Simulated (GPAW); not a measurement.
# WC (Cmmm) in GPAW: single point with TPSS

Aim: the single point of WC with TPSS.

All numbers are computed with GPAW 26.7.0; they aren't measurements. Logs are shortened: lines on timing, memory, paths and dates and some standing lists are left out, and cuts for length are marked. The log counts tension as positive stress, the text compression.

### Step 1. The crystal as given

It takes space group Cmmm (No. 65, orthorhombic). The conventional cell has a = 3.281 Å, b = 4.236 Å, c = 4.309 Å, α = 90.00°, β = 90.00°, γ = 90.00°. W (site symmetry mmm) has 4 W at 2.68 Å and 8 C at 2.71 to 3.02 Å as nearest neighbours. C (site symmetry mmm) is surrounded by 4 C at 2.68 Å and 8 W at 2.71 to 3.02 Å.

The cell was built by a generator and needn't be a form met in nature.

### Step 2. Single point, TPSS

run.py

```python
from ase.dft.bandgap import bandgap
from ase.io import read, write
from ase.units import GPa
from gpaw import GPAW, PW

atoms = read('WC.xyz')

calc = GPAW(mode=PW(800),
            xc='MGGA_X_TPSS+MGGA_C_TPSS',
            kpts={'size': (10, 10, 6), 'gamma': True},
            occupations={'name': 'fermi-dirac', 'width': 0.05},
            nbands=19,
            convergence={'density': 1e-05, 'energy': 1e-05},
            eigensolver='davidson',
            maxiter=150,
            txt='gpaw.txt')
atoms.calc = calc
energy = atoms.get_potential_energy()
forces = atoms.get_forces()
stress = atoms.get_stress()
calc.write('gs.gpw')
write('result.traj', atoms)
print(f'Energy: {energy:.6f} eV')
print('Forces (eV/A):')
print(forces.round(4))
print('Stress (GPa):', (stress / GPa).round(3))
print('Fermi level:', round(calc.get_fermi_level(), 4), 'eV')
print(f'Gap: {bandgap(calc)[0]:.4f} eV, direct: {bandgap(calc, direct=True)[0]:.4f} eV')
```

WC.xyz

```xyz
2
Lattice="1.6403461100 -2.1180379000 0.0000000000 1.6403461100 2.1180379000 0.0000000000 0.0000000000 0.0000000000 4.3094211000" Properties=species:S:1:pos:R:3 pbc="T T T"
W      1.6403461100      0.0000000000      2.1547105500
C      0.0000000000      0.0000000000      0.0000000000
```

Potentials or basis: GPAW PAW data sets (gpaw-data 1.2.1), pw.

Launch:

```bash
$ OMP_NUM_THREADS=1 python run.py
```

gpaw.txt:

```text
__  _  _
 | _ |_)|_||  |
 |__||  | ||/\| - 26.7.0

Input parameters:
  mode=PW(ecut=800.0),
  convergence={'density': 1e-05, 'energy': 1e-05},
  eigensolver=Davidson(niter=2),
  kpts=MonkhorstPack(size=(10, 10, 6), gamma=True),
  maxiter=150,
  nbands=19,
  occupations=Occupations(name='fermi-dirac', width=0.05),
  xc=XC(name='MGGA_X_TPSS+MGGA_C_TPSS')

Diagonalizing LCAO Hamiltonian
Converting LCAO to pw mode

           W

       C

Atoms  # Å, Bohr magnetons
|   | symbol |        x |        y |        z |    initial magnetic moments |
|---|--------|----------|----------|----------|-----------------------------|
| 0 |      W | 1.640346 | 0.000000 | 2.154711 | ( 0.0000,  0.0000,  0.0000) |
| 1 |      C | 0.000000 | 0.000000 | 0.000000 | ( 0.0000,  0.0000,  0.0000) |

Unit cell  # Å
| periodic |        x |         y |        z |  lengths |     angles |
|----------|----------|-----------|----------|----------|------------|
|      yes | 1.640346 | -2.118038 | 0.000000 | 2.678959 |  90.000000 |
|      yes | 1.640346 |  2.118038 | 0.000000 | 2.678959 |  90.000000 |
|      yes | 0.000000 |  0.000000 | 4.309421 | 4.309421 | 104.486947 |

Number of symmetries: 8
Symmetry operations  # r_c * U_cc + t_c -> r_c
|   | kind |            matrix            |
|---|------|------------------------------|
| 0 |  E   |  1, 0, 0,  0, 1, 0,  0, 0, 1 |
| 1 |  σ   |  1, 0, 0,  0, 1, 0,  0, 0,-1 |
| 2 |  σ   |  0, 1, 0,  1, 0, 0,  0, 0, 1 |
| 3 |  C2  |  0, 1, 0,  1, 0, 0,  0, 0,-1 |
| 4 |  σ   |  0,-1, 0, -1, 0, 0,  0, 0, 1 |
| 5 |  C2  |  0,-1, 0, -1, 0, 0,  0, 0,-1 |
| 6 |  C2  | -1, 0, 0,  0,-1, 0,  0, 0, 1 |
| 7 |  i   | -1, 0, 0,  0,-1, 0,  0, 0,-1 |

BZ-sampling:
  Number of BZ points: 600
  Number of IBZ points: 124

  Monkhorst-Pack size: [10, 10, 6]
  Monkhorst-Pack shift: [0.05, 0.05, 0.08333333333333333]

K-points  # in reciprocal-cell coordinates
|     |                                coordinates |     weight |
|-----|--------------------------------------------|------------|
|   0 | (  0.00000000,   0.00000000,   0.00000000) | 0.00166667 |
|   1 | (  0.00000000,   0.00000000,   0.16666667) | 0.00333333 |
|   2 | (  0.00000000,   0.00000000,   0.33333333) | 0.00333333 |
|   3 | (  0.00000000,   0.00000000,   0.50000000) | 0.00166667 |
|   4 | (  0.10000000,  -0.10000000,   0.00000000) | 0.00333333 |
|   5 | (  0.10000000,  -0.10000000,   0.16666667) | 0.00666667 |
|   6 | (  0.10000000,  -0.10000000,   0.33333333) | 0.00666667 |
|   7 | (  0.10000000,  -0.10000000,   0.50000000) | 0.00333333 |
|   8 | (  0.10000000,   0.00000000,   0.00000000) | 0.00666667 |
|   9 | (  0.10000000,   0.00000000,   0.16666667) | 0.01333333 |
| ... |                                            |            |
| 123 | (  0.50000000,   0.50000000,   0.50000000) | 0.00166667 |

Plane wave coefficients: 1568
Cutoff: 800.0 eV

Spin-components: 1 (collinear spins)
Bands:           19
Projectors:      11
Spin-degeneracy: 2
Datatype:        complex128

Parallelization:
  kpt:    1
  domain: 1
  band:   1

Density:
  Valence electrons: 18.0
  Components: 1
  Grid points: [18 18 30]
  Charge: 0.0  # |e|

Potential:
  Grid points: [18 18 30]

species:
  W:
    name:    Tungsten
    Z:       74.0
    valence: 14
    core:    60
    charge:  0.0  # [|e|]
    compensation charges:
      type: gauss
      rc: 0.40  # [Å]
      lmax: 2
    cutoffs:
      filter: 2.36  # [Å]
      core: 3.02  # [Å]
    projectors
    | kind |    occ | energy [eV] | rcut [Å] |
    |------|--------|-------------|----------|
    |   5s |  2.000 |     -78.830 |    1.344 |
    |   6s |  2.000 |      -5.697 |    1.344 |
    |   5p |  6.000 |     -43.233 |    1.355 |
    |   6p |  0.000 |      -1.367 |    1.355 |
    |   5d |  4.000 |      -4.494 |    1.228 |
    |    d |        |      22.717 |    1.228 |

    Using partial waves for W as LCAO basis

  C:
    name:    Carbon
    Z:       6.0
    valence: 4
    core:    2
    charge:  0.0  # [|e|]
    compensation charges:
      type: gauss
      rc: 0.20  # [Å]
      lmax: 2
    cutoffs:
      filter: 1.14  # [Å]
      core: 1.14  # [Å]
    projectors
    | kind |    occ | energy [eV] | rcut [Å] |
    |------|--------|-------------|----------|
    |   2s |  2.000 |     -13.751 |    0.635 |
    |   2p |  2.000 |      -5.284 |    0.635 |
    |    s |        |      13.461 |    0.635 |
    |    p |        |      21.927 |    0.635 |
    |    d |        |       0.000 |    0.635 |

    Using partial waves for C as LCAO basis

Reference energy: -439799.299771  # eV

eigensolver:
  Davidson
  Converge bands: occupied
  niter=2

density mixing:
  MSR1-Mixer
  Pratt-step length: 0.05
  Maximum mixing coefficient: 0.75
  Old densities: 10
  SVD Regularization: 0.005
  Good broyden scale: 1.0
  Trust region scale: 1.0
  Backstep threshold: 4.0
  History deletion threshold: 6.0
  Fourier metric: weight=20.0, sigma=0.015

occupation numbers:
  Fermi-Dirac:
    width: 0.0500  # eV

poisson solver:
  ecut: 6400.0  # eV

xc functional:
  name: MGGA_X_TPSS+MGGA_C_TPSS with 2 nearest neighbor stencil

convergence criteria:
- Maximum integral of absolute [dens]ity change: 1e-05 electrons / valence electron
- Maximum [total energy] change in last 3 cyles: 1e-05 eV / valence electron
- Maximum integral of absolute [eigenst]ate change: 4e-08 eV^2 / valence electron
maximum number of iterations: 150

SCF iterations
|iter     | |      energy | eigst |  dens |
|---------|-|-------------|-------|-------|
|iter:   1| |  200.929212 | +3.73 |       |
|iter:   2| |   -7.493616 | +0.70 | -0.54 |
|iter:   3| |   -8.968055 | -1.00 | -1.14 |
|iter:   4| |   -8.779167 | -2.41 | -1.15 |
|iter:   5| |   -8.728195 | -2.33 | -1.24 |
|iter:   6| |   -8.644383 | -2.36 | -1.30 |
|iter:   7| |   -8.597399 | -2.68 | -1.50 |
|iter:   8| |   -8.601404 | -4.18 | -1.83 |
|iter:   9| |   -8.597155 | -3.63 | -1.94 |
|iter:  10| |   -8.599800 | -4.52 | -2.32 |
|iter:  11| |   -8.598428 | -5.27 | -2.22 |
|iter:  12| |   -8.596105 | -4.10 | -2.29 |
|iter:  13| |   -8.596232 | -4.65 | -2.75 |
|iter:  14| |   -8.596226c| -6.16 | -3.34 |
|iter:  15| |   -8.596228c| -6.84 | -3.65 |
|iter:  16| |   -8.596228c| -8.37c| -4.61 |
|iter:  17| |   -8.596228c| -9.56c| -5.13c|

Converged in 17 steps
Energy contributions relative to reference atoms: (reference = -439799.299771)

Energy contributions:
  Kinetic:         -20.082496
  Coulomb:          14.398703
  Zero:              0.056870
  External:          0.000000
  Xc:               -2.962057
  Entropy:          -0.014494
  Spinorbit:         0.000000
  ----------------------------
  Free energy:      -8.603476
  Extrapolated:     -8.596228

dipole moment: (-6.607788, 0.000000, -8.679797)  # |e|*Ang

Fermi level: 9.194
Eigenvalues  # (at kpt = [0.000, 0.000, 0.000])
| band index |      eig [eV] | occ [0-2] |
|------------|---------------|-----------|
|          0 |       -65.788 |     2.000 |
|          1 |       -30.265 |     2.000 |
|          2 |       -29.617 |     2.000 |
|          3 |       -29.355 |     2.000 |
|          4 |        -3.382 |     2.000 |
|          5 |         3.638 |     2.000 |
[... 8 lines left out ...]
|         14 |        20.998 |     0.000 |
|         15 |        23.974 |     0.000 |
|        ... |               |           |
|         18 |        27.449 |     0.000 |

No gap
No difference between direct/indirect transitions

Forces  # eV/Ang
|       x |       y |       z |
|---------|---------|---------|
| 0.00000 | 0.00000 | 0.00000 |  # W    0
| 0.00000 | 0.00000 | 0.00000 |  # C    1

Stress tensor  # eV/Ang^3
|        x |        y |        z |
|----------|----------|----------|
| 0.240761 | 0.000000 | 0.000000 |
| 0.000000 | 0.030700 | 0.000000 |
| 0.000000 | 0.000000 | 0.382674 |

# Writing to gs.gpw (mode='')
```

Run time: 4.9 min. Hardware: 1 thread of Arm Neoverse V1, shared host; peak memory 0.36 GiB.

What came out:

| Property | Result |
| --- | --- |
| Free energy | -8.6035 eV |
| Pressure | -34.9 GPa |
| Band gap on the k mesh | none (metal or under the smearing width) |

Caveat: the pressure on the cell as given is tens of GPa; the PAW data sets were made with another functional, which shifts forces and pressure a little.
